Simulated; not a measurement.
# NaTaO3 (perovskite): an atom of Na hops into a vacancy

Program: an electronic-structure code. Level of theory: DFT PBE, scalar-relativistic, plane waves, PAW. These are calculated values, not measurements.

## (1) The starting structure

The cell holds 9 atoms (NaO6Ta2): a = 7.954 Å, b = 3.977 Å, c = 3.977 Å, α = 90.00°, β = 90.00°, γ = 90.00°.

The empty site lies at (3.98, 0.00, 0.00) Å, and Na1 starts at (0.00, 0.00, 0.00) Å.

As a file:

```xyz
9
Lattice="7.9539 0.0000 0.0000 0.0000 3.9769 0.0000 0.0000 0.0000 3.9769" Properties=species:S:1:pos:R:3 pbc="T T T"
Na    0.0000    0.0000    0.0000
Ta    1.9885    1.9885    1.9885
O     0.0000    1.9885    1.9885
O     1.9885    1.9885    0.0000
O     1.9885    0.0000    1.9885
Ta    5.9654    1.9885    1.9885
O     3.9769    1.9885    1.9885
O     5.9654    1.9885    0.0000
O     5.9654    0.0000    1.9885
```

It repeats 2×1×1 times the cell relaxed before (12.580 Å³/atom at 0.00 GPa).

## (2) The supercell without the vacancy, for reference

Input file input.yaml:

```yaml
crystal:
  lattice:
    - [7.9538830278, 0.0, 0.0]
    - [0.0, 3.9769415139, 0.0]
    - [0.0, 0.0, 3.9769415139]
  atoms:
    - { symbol: Na, position: [0.0, 0.0, 0.0] }
    - { symbol: Ta, position: [0.25, 0.5, 0.5] }
    - { symbol: O, position: [0.0, 0.5, 0.5] }
    - { symbol: O, position: [0.25, 0.5, 0.0] }
    - { symbol: O, position: [0.25, 0.0, 0.5] }
    - { symbol: Na, position: [0.5, 0.0, 0.0] }
    - { symbol: Ta, position: [0.75, 0.5, 0.5] }
    - { symbol: O, position: [0.5, 0.5, 0.5] }
    - { symbol: O, position: [0.75, 0.5, 0.0] }
    - { symbol: O, position: [0.75, 0.0, 0.5] }
basis:
  ecutwfc: 420
  ecutrho_ratio: 4
kpoints:
  mp_grid: { grid: [2, 4, 4] }
hamiltonian:
  xc: pbe
scf:
  occupations: { method: gaussian, width: 0.05 }
output:
  forces: true
  stress: true
  eigenvalues: true
```

Launch:

```sh
dft run input.yaml --threads 8 --pin off --max-ram 12288MiB --backend cpu --events-out ev --progress --plain --runs-dir out
```

**Question.** How long does this run take on 8 threads of an x86-64 CPU, shared host, and how much memory does it need?

About 1.7 s, with a peak of 0.61 GiB.
